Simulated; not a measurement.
The calculation used an electronic-structure code, DFT PBE, scalar-relativistic, plane waves, PAW. Settings: cutoff 420 eV, Γ-centred meshes spaced at most about 0.3 Å⁻¹, and about 0.25 Å⁻¹ or finer for metals (2π included), Gaussian smearing. No spin polarisation.

These are static total energies at zero pressure.

Compare these two cells of Si3Bi2TeSe2, each relaxed at this level.

A.

```
Si Bi Te Se
1.0
     4.09179    0.00000    0.00000
    -2.04590    3.54360    0.00000
     0.00000    0.00000   14.52477
Si Bi Te Se
3 2 1 2
Direct
  0.66667 0.33333 0.56214
  0.00000 0.00000 0.50000
  0.33333 0.66667 0.43786
  0.33333 0.66667 0.15285
  0.66667 0.33333 0.84715
  0.00000 0.00000 0.00000
  0.66667 0.33333 0.26677
  0.33333 0.66667 0.73323
```

B.

```
Si Bi Te Se
1.0
     7.50544    0.00000    0.00000
     0.00000    2.10397    9.88418
     0.00000   -2.10397    9.88418
Si Bi Te Se
3 2 1 2
Direct
  0.00000 0.24589 0.24589
  0.24614 0.57580 0.57580
  0.75386 0.57580 0.57580
  0.71412 0.16266 0.16266
  0.28588 0.16266 0.16266
  0.00000 0.82171 0.82171
  0.50000 0.50477 0.50477
  0.00000 0.50171 0.50171
```

Task: Which would you expect to be lower, and how large is the difference?

Result: B is lower, by 59 meV/atom. A has space group P-3m1 (No. 164), 26.3 Å³/atom and no gap on its mesh; B has space group Amm2 (No. 38), 39.0 Å³/atom and no gap. The shortest distance is 2.53 Å (Si–Si) in A and 2.36 Å (Si–Se) in B. A holds Si–Si nets (shortest 2.53 Å); in B the shortest Si–Si distance is 3.69 Å. Even the lower one lies +0.07 eV/atom against the reference forms of the elements (uncorrected), so neither is stable at this level. In A, Si on a site of symmetry 3m is surrounded by 3 Si at 2.53 Å, 3 Si at 2.97 Å and 3 Se at 3.43 Å; Bi is surrounded by 3 Se at 2.88 Å and 3 Te at 3.24 Å; Te is surrounded by 6 Bi at 3.24 Å; around Se lie 3 Bi at 2.88 Å and 3 Si at 3.43 Å; 1 more site not described. In B, Si on a site of symmetry mm2 is surrounded by 2 Te at 2.58 Å and 2 Bi at 2.70 Å; Bi has 3 Si at 2.70–2.73 Å and 1 Bi at 3.21 Å; around Te lie 2 Si at 2.58 Å; Se on its first site has 2 Si at 2.37 Å; 2 more sites not described. Both come from invented guesses. The lowest form computed isn't among them: it has space group Cm (No. 8), 25.3 Å³/atom and lies 12 meV/atom below the best shown.

Weakly bound directions are ill-defined at this level, which has no dispersion term (P-3m1, Amm2), and this can change margins and order among such cells. These runs have no spin–orbit coupling, which can matter for Bi and Te. Cells relaxed within their symmetry can be saddle points. Some types were kept out of the candidates beforehand, so the set may lack a known form.
